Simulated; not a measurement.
# O started on a Hf site in monoclinic HfO2, 96 atoms, charge 0

Level of theory: DFT, PBEsol, PAW, plane waves.

Command:

```sh
dft run in.yaml --threads 8 --pin off --max-ram 118750MiB --runs-dir r --events-out ev --progress --plain --backend cuda --devices 0, --max-vram 170GiB
```

The input less its lattice and atoms (starting moments on atoms near the defect: 2 μB in all):

```yaml
crystal:
  symmetry: { detect: false }
kpoints:
  mp_grid: { grid: [1, 1, 1], shift: [0.25, 0.25, 0.25] }
hamiltonian:
  xc: pbesol
magnetization:
  spin_polarized: true
scf:
  occupations: { method: fermi_dirac, width: 0.01 }
relax:
  f_tol: 0.03
  max_steps: 80
  escape_saddle: false
  adjacent_minimum: "off"
output:
  forces: true
  eigenvalues: true
  populations: true
```

Start:

```
Hf O
1.0
    10.19203    0.00000   -0.02812
     0.00000   10.35305    0.00000
    -1.73065    0.00000   10.39827
Hf O
31 65
Direct
  0.13748 0.02161 0.10692
  0.13712 0.02430 0.60223
  0.13894 0.51982 0.10314
  0.13847 0.52388 0.60308
  0.63897 0.02137 0.10283
  0.63994 0.02278 0.60407
  0.63660 0.51863 0.10623
  0.36311 0.26981 0.14419
  0.36191 0.26927 0.64702
  0.36316 0.77499 0.14791
  0.35875 0.77345 0.64409
  0.86441 0.27170 0.14952
  0.86031 0.26976 0.64702
  0.86169 0.77428 0.14728
  0.86304 0.77202 0.64824
  0.36016 0.47841 0.39359
  0.36354 0.47852 0.89865
  0.36140 0.97900 0.39416
  0.36105 0.97795 0.89485
  0.85908 0.47684 0.39656
  0.85902 0.47607 0.89568
  0.86174 0.97859 0.39514
  0.86189 0.97656 0.89789
  0.13734 0.22598 0.35417
  0.14012 0.22797 0.85438
  0.13571 0.72985 0.35209
  0.13923 0.73165 0.85378
  0.64080 0.23020 0.35438
  0.64161 0.22750 0.85782
  0.64417 0.72740 0.35455
  0.63904 0.72844 0.85445
  0.63599 0.52047 0.60591
  0.03657 0.16870 0.16768
  0.03580 0.17017 0.67262
  0.03839 0.67186 0.17205
  0.03649 0.66813 0.67022
  0.53518 0.16734 0.16961
  0.53432 0.17031 0.66777
  0.54035 0.66941 0.17092
  0.53164 0.66561 0.66944
  0.46266 0.41918 0.07969
  0.46635 0.41934 0.57932
  0.46771 0.91904 0.07962
  0.46535 0.91696 0.57751
  0.96484 0.41843 0.07905
  0.96260 0.41652 0.58271
  0.96293 0.91876 0.08275
  0.96083 0.91703 0.57559
  0.46349 0.32970 0.33059
  0.46542 0.33459 0.82627
  0.46748 0.83068 0.33078
  0.46678 0.83209 0.82782
  0.96344 0.33116 0.32844
  0.96764 0.32940 0.82981
  0.96417 0.83285 0.32990
  0.96578 0.83235 0.83249
  0.03458 0.08355 0.41915
  0.03316 0.08256 0.92009
  0.03811 0.58293 0.42201
  0.03531 0.58110 0.91888
  0.53585 0.07683 0.41914
  0.53951 0.08153 0.92135
  0.53504 0.58234 0.42081
  0.53702 0.58109 0.92525
  0.22498 0.37886 0.23559
  0.22190 0.38051 0.73987
  0.22542 0.88093 0.24448
  0.22321 0.87667 0.73685
  0.72365 0.37777 0.24162
  0.72421 0.37801 0.73912
  0.72367 0.87872 0.23980
  0.72430 0.87749 0.73962
  0.27221 0.12721 0.01212
  0.27823 0.12856 0.50716
  0.27578 0.62993 0.01380
  0.27827 0.63093 0.51098
  0.77550 0.12764 0.01052
  0.77385 0.13182 0.50840
  0.77737 0.62982 0.01076
  0.77787 0.62937 0.50796
  0.27689 0.12063 0.25992
  0.27974 0.12164 0.75948
  0.27813 0.62220 0.25851
  0.28050 0.62082 0.75859
  0.77470 0.12018 0.25958
  0.77449 0.12239 0.75895
  0.77705 0.61749 0.25962
  0.77565 0.62221 0.75924
  0.22694 0.37156 0.49070
  0.22869 0.37218 0.98955
  0.22413 0.87073 0.48879
  0.22460 0.86944 0.99090
  0.71933 0.37204 0.48817
  0.72351 0.37110 0.98899
  0.72404 0.87042 0.48917
  0.72146 0.86805 0.98999
```

Steps:

```tsv
step	energy less the first (eV)	largest force component (eV/Å)
start	0.000	1.950
1	-1.196	1.834
2	-1.925	2.106
3	-2.885	2.454
4	-3.856	1.568
5	-4.356	0.971
6	-4.481	0.408
7	-4.487	0.220
8	-4.501	0.079
9	-4.502	0.032
10	-4.504	0.017
```

End:

```
Hf O
1.0
    10.19203    0.00000   -0.02812
     0.00000   10.35305    0.00000
    -1.73065    0.00000   10.39827
Hf O
31 65
Direct
  0.14033 0.02145 0.10370
  0.13126 0.02231 0.60301
  0.13713 0.52066 0.10111
  0.13957 0.52105 0.60343
  0.64109 0.02332 0.10387
  0.63986 0.01989 0.60518
  0.64095 0.51879 0.10605
  0.36288 0.26938 0.14594
  0.35836 0.26144 0.65289
  0.36223 0.77150 0.14634
  0.34830 0.77531 0.64255
  0.86409 0.27313 0.14828
  0.85716 0.27652 0.64462
  0.86335 0.77149 0.14713
  0.85704 0.76352 0.64481
  0.35862 0.48114 0.38654
  0.36293 0.47964 0.89670
  0.36287 0.97685 0.39537
  0.36756 0.97467 0.89539
  0.85726 0.47936 0.40100
  0.85833 0.47964 0.89226
  0.85982 0.97803 0.39772
  0.86402 0.97860 0.89489
  0.13901 0.22835 0.35451
  0.13753 0.22998 0.85438
  0.13616 0.72787 0.35270
  0.13720 0.72800 0.85448
  0.64122 0.22784 0.35736
  0.64378 0.23243 0.85408
  0.64621 0.72891 0.35628
  0.65032 0.72823 0.86071
  0.55980 0.53684 0.60791
  0.03797 0.16816 0.17189
  0.03524 0.16947 0.67177
  0.03611 0.66883 0.16930
  0.03871 0.66908 0.66992
  0.53532 0.16612 0.17054
  0.53608 0.17356 0.66661
  0.53326 0.66290 0.17539
  0.53028 0.64448 0.66654
  0.46492 0.41747 0.07990
  0.45221 0.45459 0.59100
  0.47062 0.91156 0.07397
  0.46629 0.90890 0.57734
  0.96493 0.41790 0.07728
  0.96992 0.41794 0.58022
  0.96633 0.91914 0.07971
  0.96283 0.91567 0.57886
  0.46485 0.33114 0.33315
  0.46624 0.33158 0.82911
  0.46679 0.83458 0.32615
  0.46850 0.82619 0.81848
  0.96888 0.33358 0.32913
  0.97021 0.33658 0.82846
  0.96438 0.83115 0.32964
  0.96860 0.83556 0.82880
  0.03376 0.08211 0.42063
  0.03651 0.08339 0.92187
  0.04094 0.57747 0.41945
  0.03706 0.58130 0.91985
  0.53404 0.08205 0.42328
  0.53831 0.07917 0.91833
  0.53206 0.58445 0.40716
  0.53708 0.58336 0.92113
  0.22412 0.37886 0.23904
  0.22557 0.37935 0.74094
  0.22456 0.87859 0.23937
  0.22406 0.88139 0.73939
  0.72426 0.37827 0.24059
  0.73213 0.37158 0.75043
  0.72425 0.87930 0.24014
  0.72135 0.87664 0.74049
  0.27981 0.12718 0.00920
  0.27479 0.12597 0.51155
  0.27772 0.62862 0.00935
  0.27814 0.63217 0.50661
  0.77829 0.13006 0.01099
  0.77649 0.12359 0.51261
  0.77710 0.62835 0.01398
  0.78939 0.63877 0.49803
  0.27761 0.12047 0.26051
  0.27892 0.12169 0.75953
  0.27467 0.62071 0.25698
  0.27779 0.62209 0.75914
  0.77731 0.12106 0.26129
  0.77617 0.11792 0.75982
  0.77683 0.62006 0.25638
  0.78644 0.63273 0.77281
  0.23966 0.36920 0.49343
  0.22552 0.37009 0.99053
  0.22036 0.87171 0.48941
  0.22698 0.87077 0.98957
  0.73455 0.36001 0.48559
  0.72336 0.37188 0.99349
  0.71988 0.87332 0.49171
  0.72733 0.86998 0.99109
```

Self-consistency was reached.

Time: 28 s of wall time on one NVIDIA GB200 with 8 processor threads, on a host shared with other runs; peak host memory 2.2 GiB.

How much energy did the relaxation gain, and which atom moved most?

4.50 eV in 10 steps, from a start with small random displacements; atom 32 (O) moved 0.80 Å, the median atom 0.04 Å (drift of the whole cell removed).

The moment started at 2 μB and ended at 0.0 μB; no other spin state is shown. The program warned that the state may not be the lowest. The one k point has no symmetry partners, which can distort the end along one axis.
